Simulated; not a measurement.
## Equation of state of aluminium, omega (AlB2-type)

Level of theory: DFT, PBE, plane waves (420 eV) with PAW, scalar-relativistic.

The cell is scaled uniformly from the relaxed one, with fractional coordinates and shape fixed. Energies are extrapolated to zero smearing, pressures are those at the given smearing. Magnetic state: spin not included.

```json
{"V (Å³/atom)": "15.139", "E − E₀ (meV/atom)": "68.0", "P (GPa)": "11.55"}
{"V (Å³/atom)": "15.827", "E − E₀ (meV/atom)": "28.6", "P (GPa)": "6.92"}
{"V (Å³/atom)": "16.515", "E − E₀ (meV/atom)": "7.1", "P (GPa)": "3.17"}
{"V (Å³/atom)": "17.203", "E − E₀ (meV/atom)": "0.0", "P (GPa)": "0.14"}
{"V (Å³/atom)": "17.891", "E − E₀ (meV/atom)": "4.7", "P (GPa)": "-2.32"}
{"V (Å³/atom)": "18.579", "E − E₀ (meV/atom)": "19.0", "P (GPa)": "-4.30"}
{"V (Å³/atom)": "19.267", "E − E₀ (meV/atom)": "41.1", "P (GPa)": "-5.91"}
```

Fit a third-order Birch-Murnaghan equation.

V₀ = 17.25 Å³/atom, B₀ = 67 GPa, B₀′ = 4.2.

Cost: 7 timed runs behind this (PBE equation of state; inputs of 3 atoms) took 2.3 to 5.6 s of wall time each (median 3.2 s), on one thread of Intel Xeon Platinum 8259CL (Skylake/Cascade Lake). The hosts were shared, so the times are rough. The program was a development build.
